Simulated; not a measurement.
## Sb₂Ru: relaxation

Run with:

```bash
dft run input.yaml --threads 1 --pin off --max-ram 2560MiB --backend cpu --events-out ev --progress --plain --runs-dir out
```

input.yaml:

```yaml
crystal:
  lattice:
    - [5.763145, 0.0, 0.0]
    - [0.0, 6.635574, 0.0]
    - [0.0, 0.0, 3.233484]
  atoms:
    - { symbol: Ru, position: [0.0, 0.0, 0.0] }
    - { symbol: Ru, position: [0.5, 0.5, 0.5] }
    - { symbol: Sb, position: [0.1617, 0.3727, 0.0] }
    - { symbol: Sb, position: [0.8383, 0.6273, 0.0] }
    - { symbol: Sb, position: [0.6617, 0.1273, 0.5] }
    - { symbol: Sb, position: [0.3383, 0.8727, 0.5] }
  symmetry: { tolerance: 0.0003 }
kpoints:
  mp_grid: { grid: [3, 3, 6], shift: [0, 0, 0] }
magnetization:
  spin_polarized: false
scf:
  occupations: { method: tetrahedron_uncorrected }
hamiltonian:
  pseudopotentials: { kind: paw }
  xc: pbe
  hubbard: { sites: [{ species: Ru, l: d, u_eff: 1.0 }], double_counting: fll }
basis:
  ecutwfc: 420
output:
  forces: true
  stress: true
  eigenvalues: true
relax:
  max_steps: 40
  cell: {}
```

Origin of the cell: a known structure type with other elements, at an estimated volume, so it need not be a known compound.

Output (shortened):

```
Warning: relax: with tetrahedron occupations the Hellmann–Feynman forces and the energy need not agree along the walk (scf.occupations.method in the input reference, under Limitations); prefe […]
Ru: projections on atomic orbitals take those of the free atom [Ar 3d10] 4s2 4p6 4d7 5s1, of charge +0.00 (hamiltonian.pseudopotentials.projection_atoms); the dataset's partial waves leave at […]
Sb: projections on atomic orbitals take those of the free atom [Kr] 4d10 5s2 5p3, of charge +0.00 (hamiltonian.pseudopotentials.projection_atoms); the dataset's partial waves leave at most 3. […]
band count auto-derived: 57 (N_el = 92.0; filled up to band 46; 56 by the electrons, moments and atoms)
Pseudopotentials: kind: paw
Pseudopotential: Ru, paw, valence charge 16, recommended cutoff 420 eV (normal), Ru.paw
Pseudopotential: Sb, paw, valence charge 15, recommended cutoff 420 eV (normal), Sb.paw
Functional definition: PBE
  exchange = pbe_x(kappa = kappa, mu = beta*pi^2/3)
  correlation = pbe_c(beta = beta)
Crystal: 6 atoms, lattice volume = 123.654 Å³
Basis set: ecut = 420 eV, 2427 PW (Γ), exchange–correlation on 80×90×48 points (8 copies of the dense FFT grid, shifted against one another)
[… 8 lines left out …]
Initial density: superposition of atomic densities (chi_scale 0.1, normalization cell, long waves of neutral atoms under a Hubbard term (reshape's long-wave potential 0.00 eV rms, cloud 2.85 Å wide))
Functional: x = pbe(κ = 0.804, μ = 0.219515), c = pbe(β = 0.066725)
SCF iter   1: F=—  HF=-37694.494625 eV  Δρ=6.65e-2  dr2=4.74e0  defer=10
SCF iter   2: F=—  HF=-37694.081734 eV  Δρ=3.48e-2  dr2=2.80e0  defer=80
SCF iter   3: F=—  HF=-37693.744212 eV  Δρ=2.19e-2  dr2=3.98e-1  defer=76
SCF iter   4: F=—  HF=-37693.688009 eV  Δρ=4.83e-3  dr2=1.90e-2  defer=73
SCF iter   5: F=—  HF=-37693.687180 eV  Δρ=9.53e-4  dr2=1.03e-3  defer=73
SCF iter   6: F=—  HF=-37693.687229 eV  Δρ=1.32e-4  dr2=1.96e-5  defer=73
SCF iter   7: F=—  HF=-37693.687238 eV  Δρ=4.60e-5  dr2=2.60e-6  defer=73
SCF iter   8: F=-37693.687237 eV  HF=-37693.687237 eV  Δρ=6.89e-6  dr2=3.03e-8
relax step   1: F+E_penalty+E_count = -37693.687237 eV  Δ(F+E_penalty+E_count) = +0.000e0 eV  max|allowed force component| = 2.901e0 eV/Å  Δτ_max = 0.0000 Å  P = +10.379 GPa  Ω = 123.654 Å³ […]
relax step   2: F+E_penalty+E_count = -37694.897881 eV  Δ(F+E_penalty+E_count) = -1.211e0 eV  max|allowed force component| = 3.352e-1 eV/Å  Δτ_max = 0.1946 Å  P = -0.217 GPa  Ω = 131.760 Å³ […]
relax step   3: F+E_penalty+E_count = -37694.823569 eV  Δ(F+E_penalty+E_count) = +7.431e-2 eV  max|allowed force component| = 4.049e-1 eV/Å  Δτ_max = 0.0884 Å  P = -0.656 GPa  Ω = 131.733 Å³ […]
relax step   4: F+E_penalty+E_count = -37694.956676 eV  Δ(F+E_penalty+E_count) = -5.880e-2 eV  max|allowed force component| = 5.301e-2 eV/Å  Δτ_max = 0.0414 Å  P = -0.120 GPa  Ω = 131.021 Å³ […]
relax step   5: F+E_penalty+E_count = -37694.957385 eV  Δ(F+E_penalty+E_count) = -7.090e-4 eV  max|allowed force component| = 1.252e-2 eV/Å  Δτ_max = 0.0048 Å  P = +0.012 GPa  Ω = 130.836 Å³ […]
relax step   6: F+E_penalty+E_count = -37694.957428 eV  Δ(F+E_penalty+E_count) = -4.285e-5 eV  max|allowed force component| = 1.278e-3 eV/Å  Δτ_max = 0.0009 Å  P = -0.011 GPa  Ω = 130.873 Å³ […]
relax step   7: F+E_penalty+E_count = -37694.959797 eV  Δ(F+E_penalty+E_count) = -2.369e-3 eV  max|allowed force component| = 1.440e-3 eV/Å  Δτ_max = 0.0000 Å  P = -0.023 GPa  Ω = 130.873 Å³  stress off target by 3.40e-2 GPa […]
SCF 7 converged in 6 iterations: F = -37694.959797 eV  dr2 = 1.22e-11
basis re-selected at this cell: Δ(F+E_penalty+E_count) = -2.369e-3 eV, ΔP = -0.013 GPa vs the last step (what re-selecting the basis moved, of the pressure what is left beyond the Pulay corre […]
SCF converged after 6 iterations
Free energy (F): -37694.959797 eV
Harris-Foulkes:  -37694.959797 eV  (|F-HF|=2.18e-11)
Internal energy: -37694.959797 eV  (E = F + TS)
E sigma→0 (E₀):  -37694.959797 eV
Fermi energy:    13.808680 eV
--- Per-component energies (eV) ---
  E_band       = -803.311408
  E_kinetic    = 1864.184673
  E_local      = -9209.298559  (includes V_loc(G=0)·N_el)
  E_nonlocal   = 2144.879096
  E_hartree    = 3851.505273
  E_xc         = -936.476228
  E_vxc        = -866.003418  (∫ρ·V_xc dr)
  E_hubbard    = 1.687352  (on-site DFT+U / exact-exchange correction)
  E_vhub       = -4.227836  (the Hubbard potential's part of the band-sum identity)
  E_paw        = -25231.964732  (= ΣΔE_a)
  E_vpaw       = -2435.855584  (= ΣTr[D̂ρ^β])
  E_aug_tail   = -0.000362  (compensation charges beyond the density's cutoff)
  E_ewald      = -10179.476309
  E_smearing   = -0.000000  (= −TS)
  Σ components = -37694.959797   (vs F -37694.959797, Δ=0.00e0)
--- Forces (eV/Å), atoms counted from 1 ---
  atom   1  Ru    -0.000000    -0.000000     0.000000
  atom   2  Ru    -0.000000     0.000000     0.000000
  atom   3  Sb     0.000634     0.001440    -0.000000
  atom   4  Sb    -0.000634    -0.001440     0.000000
  atom   5  Sb     0.000634    -0.001440    -0.000000
  atom   6  Sb    -0.000634     0.001440     0.000000
  max |Σ_I F_I| component: 0.0 eV/Å
--- Stress (GPa, compression-positive) ---
       -0.033989       0.000000       0.000000
        0.000000      -0.021444       0.000000
        0.000000       0.000000      -0.014131
  P = ⅓ Tr σ = -0.0232 GPa (-0.232 kbar)
Occupation matrices written to <dir>
--- Relaxed structure (6 steps of the walk, 5 accepted, 1 SCFs on fresh bases) ---
  F+E_penalty+E_count = -37694.959797 eV   max|allowed force component| = 1.440e-3 eV/Å   (the final SCF, on the basis selected at the relaxed cell)
  cell:  # Å, volume = 130.8734 Å³
    - [6.019409, 0.0, 0.0]
    - [0.0, 6.749501, 0.0]
    - [0.0, 0.0, 3.221260]
  atoms:
    - { symbol: Ru, position: [0.0, 6.971e-19, 0.0] }
    - { symbol: Ru, position: [0.5, 0.500000, 0.500000] }
    - { symbol: Sb, position: [0.182230, 0.358031, 0.0] }
    - { symbol: Sb, position: [0.817770, 0.641969, 0.0] }
    - { symbol: Sb, position: [0.682230, 0.141969, 0.500000] }
    - { symbol: Sb, position: [0.317770, 0.858031, 0.500000] }
```

Caveats: forces and stress under tetrahedra may miss the slope of the energy; no spin-orbit coupling, though heavy elements are present; the relaxation held the start's symmetry, so the end may be a saddle point.

The run took 65 s on 1 thread of Arm Neoverse V1, with other jobs on the host, peak memory 0.49 GiB, from the program's own first density.
